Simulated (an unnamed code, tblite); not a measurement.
# AlBP₂ with GFN1-xTB from a Python script

These are simulated results from tblite 0.8.0, not measurements. The cell was built from a prototype and was relaxed with r2SCAN in plane waves (unnamed code). It may be hypothetical. All runs are without spin polarisation.

Space group R3m (No. 160), trigonal; a = 3.529 Å, c = 17.851 Å in the conventional setting, 16.05 Å³ an atom. B is surrounded by 4 P at 1.97–2.13 Å; Al is surrounded by 4 P at 2.26–2.37 Å; P is surrounded by 3 B at 2.13 Å and 1 Al at 2.37 Å; P is surrounded by 1 B at 1.97 Å and 3 Al at 2.26 Å.

tblite solves periodic systems at the zone centre alone, so the script builds a cluster of 3×3×1 conventional cells (108 atoms), which folds in a coarse mesh of k points.

Input script:

```python
import json
from ase import Atoms
from ase.build import make_supercell
from ase.units import Bohr, GPa, Hartree
from tblite.interface import Calculator

atoms = Atoms(['B', 'Al', 'P', 'P'],
              cell=[[1.764683, 1.01884, 5.95041], [-1.764683, 1.01884, 5.95041], [-0.0, -2.037681, 5.95041]],
              scaled_positions=[[0.997941, -0.002059, -0.002059], [0.498726, 0.498726, 0.498726], [0.365944, 0.365944, 0.365944], [0.88739, 0.88739, 0.88739]],
              pbc=True)
cluster = make_supercell(atoms, [[0, 3, -3], [3, -3, 0], [-1, -1, -1]])
calc = Calculator('GFN1-xTB', cluster.numbers, cluster.positions / Bohr, lattice=cluster.cell[:] / Bohr, periodic=cluster.pbc)
calc.set('temperature', 0.02 / Hartree)
calc.set('max-iter', 150)
res = calc.singlepoint()
levels = res.get('orbital-energies') * Hartree
nv = round(res.get('orbital-occupations').sum() / 2)
cells = len(cluster) // len(atoms)
out = {'energy_per_cell': res.get('energy') * Hartree / cells, 'homo': levels[nv - 1], 'lumo': levels[nv],
       'stress': (-res.get('virial') * Hartree / cluster.get_volume() / GPa).tolist(), 'charges': res.get('charges')[:len(atoms)].tolist(), 'electrons': 2 * nv / cells}
json.dump(out, open('results.json', 'w'))
for key, value in out.items():
    print(key, value)
```

Command: `python run.py`.

What it printed:

```
------------------------------------------------------------
  cycle        total energy    energy error   density error
------------------------------------------------------------
      1     -215.8302127171  -2.1627416E+02   5.3256674E-01
      2     -214.4185454204   1.4116673E+00   3.0902463E-01
      3     -208.5816173744   5.8369280E+00   3.7361769E-01
      4     -215.7716968199  -7.1900794E+00   1.1526451E-01
      5     -216.5622457797  -7.9054896E-01   2.5194084E-02
      6     -216.5585638718   3.6819078E-03   1.8527710E-02
      7     -216.4576707516   1.0089312E-01   1.9268173E-02
      8     -216.5643563838  -1.0668563E-01   9.0321256E-03
      9     -216.5669858437  -2.6294599E-03   8.0503974E-03
     10     -216.5685618780  -1.5760343E-03   3.1510241E-03
     11     -216.5694179055  -8.5602747E-04   1.6026623E-03
     12     -216.5695498736  -1.3196816E-04   2.5731135E-04
     13     -216.5695439413   5.9323057E-06   2.4830103E-04
     14     -216.5695646479  -2.0706556E-05   1.1597301E-04
     15     -216.5695707582  -6.1103598E-06   3.4271016E-05
     16     -216.5695710583  -3.0011702E-07   1.6716050E-05
------------------------------------------------------------

energy_per_cell -218.26511848890127
homo -8.608160253464087
lumo -8.608159586433192
stress [[8.82734419753451, -4.31796540832294e-05, 3.4126533722352555e-07], [-4.3179654083876127e-05, 8.827288920050913, 9.613598670631684e-07], [3.412653370218479e-07, 9.613598667804724e-07, 1.507112776932088]]
charges [0.045459411963422625, 0.13849793405794847, -0.044717330656457006, -0.13928531348462814]
electrons 16.0
```

The cycle table is in hartree for the whole cluster, and the lines after it are in eV (the energy for one cell). The printed stress is in GPa and positive in compression, and the pressure is its mean diagonal.

GFN1-xTB gives no gap at the points read. On the same cell, plane-wave PBE (unnamed code, 8×8×8 k points and the special points) gives a gap of 0.61 eV and r2SCAN a gap of 0.86 eV; on shared hosts these took about 7.6 and 17 core-seconds on the 4-atom cell. Semilocal gaps usually lie below measured ones. This method closes a gap that PBE finds, a failure in kind.

The same script was run on cells scaled at fixed shape and fractional coordinates:

```json
{"volume (Å³/atom)": "14.12", "energy (meV/atom)": "183.8", "pressure (GPa, positive in compression)": "26.59", "gap (eV)": "0.42"}
{"volume (Å³/atom)": "15.08", "energy (meV/atom)": "63.0", "pressure (GPa, positive in compression)": "14.62", "gap (eV)": "0.04"}
{"volume (Å³/atom)": "16.05", "energy (meV/atom)": "0.0", "pressure (GPa, positive in compression)": "6.39", "gap (eV)": "0.00"}
{"volume (Å³/atom)": "17.01", "energy (meV/atom)": "-17.8", "pressure (GPa, positive in compression)": "-0.10", "gap (eV)": "0.00"}
{"volume (Å³/atom)": "17.97", "energy (meV/atom)": "-2.2", "pressure (GPa, positive in compression)": "-4.80", "gap (eV)": "0.00"}
```

A Birch-Murnaghan fit puts the minimum at 17.00 Å³/atom, 5.9 % above the given cell, with a bulk modulus of 99.7 GPa at fixed shape.

xTB was fitted mostly to molecules, and a small cluster samples few k points, so gaps, pressures and kinks along a curve can be far from a solid's.
